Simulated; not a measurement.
These are results of DFT PBE, scalar-relativistic, plane waves, PAW, not measurements. All cells share a 420 eV cutoff and Γ-centred k meshes spaced at most about 0.3 Å⁻¹ (about 0.25 or finer for metals, 2π included). Cells run with spin keep no moment; the others have no spin polarisation.

These are static total energies at zero pressure.

**Question.** Order these relaxed structures of IrAu by energy, lowest first, with the energy over the lowest of them.
A.

Space group P6/mmm (No. 191). a = 2.712 Å, b = 2.712 Å, c = 5.475 Å, α = 90.00°, β = 90.00°, γ = 120.00°
| atom | site | symmetry | x | y | z |
| --- | --- | --- | --- | --- | --- |
| Ir | 1a | 6/mmm | 0.0000 | 0.0000 | 0.0000 |
| Au | 1b | 6/mmm | 0.0000 | 0.0000 | 0.5000 |

B.

Space group P6_3/mmc (No. 194). a = 2.818 Å, b = 2.818 Å, c = 9.351 Å, α = 90.00°, β = 90.00°, γ = 120.00°
| atom | site | symmetry | x | y | z |
| --- | --- | --- | --- | --- | --- |
| Ir | 2c | -6m2 | 0.3333 | 0.6667 | 0.2500 |
| Au | 2a | -3m. | 0.0000 | 0.0000 | 0.0000 |

C.

Space group R-3m:H (No. 166). a = 2.829 Å, b = 2.829 Å, c = 13.869 Å, α = 90.00°, β = 90.00°, γ = 120.00°
| atom | site | symmetry | x | y | z |
| --- | --- | --- | --- | --- | --- |
| Ir | 3a | -3m | 0.0000 | 0.0000 | 0.0000 |
| Au | 3b | -3m | 0.3333 | 0.6667 | 0.1667 |

D.

Space group Pm-3m (No. 221). a = 3.186 Å, b = 3.186 Å, c = 3.186 Å, α = 90.00°, β = 90.00°, γ = 90.00°
```tsv
atom	site	symmetry	x	y	z
Ir	1b	m-3m	0.5000	0.5000	0.5000
Au	1a	m-3m	0.0000	0.0000	0.0000
```

E.

Space group P4/mmm (No. 123). a = 2.849 Å, b = 2.849 Å, c = 3.958 Å, α = 90.00°, β = 90.00°, γ = 90.00°
```tsv
atom	site	symmetry	x	y	z
Ir	1a	4/mmm	0.0000	0.0000	0.0000
Au	1d	4/mmm	0.5000	0.5000	0.5000
```

**Answer.** C (0 meV/atom), B (32 meV/atom), E (139 meV/atom), A (200 meV/atom), D (241 meV/atom). Forms: C CuPt (L1_1) type, R-3m; B P6_3/mmc; E CuAu (L1_0) type, P4/mmm; A P6/mmm; D caesium chloride type, Pm-3m. Counting all near atoms (those within 1.25 times the shortest distance at each site; a plus sign parts nearer from farther groups): C has Ir 12, Au 12; B has Ir 12, Au 12; E has Ir 12, Au 12; A has Ir 8, Au 8; D has Ir 8+6, Au 8+6. All come from invented guesses. Even the lowest of the cells shown lies +0.38 eV/atom against the elements.

Spin–orbit coupling, which can matter for Au and Ir, is left out. Cells relaxed within their symmetry can be saddle points. Some types were kept out of the candidates beforehand, so the set may lack a known form.
